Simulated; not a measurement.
All numbers below come from an electronic-structure code, DFT PBE, scalar-relativistic, plane waves, PAW. Cutoff 420 eV, Γ-centred meshes of about 0.25 Å⁻¹ or finer for metals and 0.3 Å⁻¹ for insulators (2π included), Gaussian smearing. No spin polarisation.

This relaxed Cu₃SbP₄ cell comes from a structure search over trial cells.

```xyz
8
Lattice="5.3799 0.0000 0.0000 0.0000 5.3799 0.0000 0.0000 0.0000 5.3799" Properties=species:S:1:pos:R:3 pbc="T T T"
Cu    2.6899    2.6899    0.0000
Cu    2.6899    0.0000    2.6899
Cu    0.0000    2.6899    2.6899
Sb    0.0000    0.0000    0.0000
P     1.4609    1.4609    1.4609
P     1.4609    3.9190    3.9190
P     3.9190    1.4609    3.9190
P     3.9190    3.9190    1.4609
```

**Question.** Is it a true minimum?

**Answer.** As far as tested, yes. The phonons at Γ show no imaginary mode. (Phonon run: 6×6×6 k mesh, Gaussian smearing of 0.10 eV.) After random moves of the atoms it relaxes back. Other q points weren't tested. The optical modes at Γ run from 89 to 309 cm⁻¹. Cu is surrounded by 4 P at 2.27 Å; around Sb lie 4 P at 2.53 Å; P has 3 Cu at 2.27 Å and 1 Sb at 2.53 Å.

These runs have no spin–orbit coupling, which can matter for Sb. Phonons of metals hang on the k mesh and the smearing.

Wall time of the runs, where recorded: PBE cell relaxation (8 atoms), 94 s on one thread; PBE phonon run, 3.9 min on 3 threads. They ran on Arm Neoverse V1. Each time covers all that its run computed. The hosts were shared with other jobs. The program was a development build.
